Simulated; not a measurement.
Relaxed free-standing sheet of HfTe2 (a trial structure of the 1T type):

```
Hf Te
1.0
     3.90474    0.00000    0.00000
    -1.95237    3.38161    0.00000
     0.00000    0.00000   32.00000
Hf Te
1 2
Direct
  0.00000 0.00000 0.50000
  0.33333 0.66667 0.55609
  0.66667 0.33333 0.44391
```

These are results of DFT PBE+D3(BJ), scalar-relativistic, plane waves, PAW, not measurements. Settings: cutoff 420 eV, Γ-centred mesh 12×12×1 on the computed 3-atom cell, Gaussian smearing of 0.10 eV; no spin polarisation. The sheet is isolated along c (Coulomb cut-off).

```yaml
Band_gap_on_the_sampled_k_points: none (metal)
Work_function: 4.68 eV
Bader_charges_e: Hf1 1.67, Te2 -0.83, Te3 -0.83
```

Spin–orbit coupling is left out, which can shift energies with elements as heavy as these.

Cost: the PBE+D3(BJ) single point behind this (3 atoms in its input) took 78 s (wall time) on one thread (processor not recorded). The program was a development build.
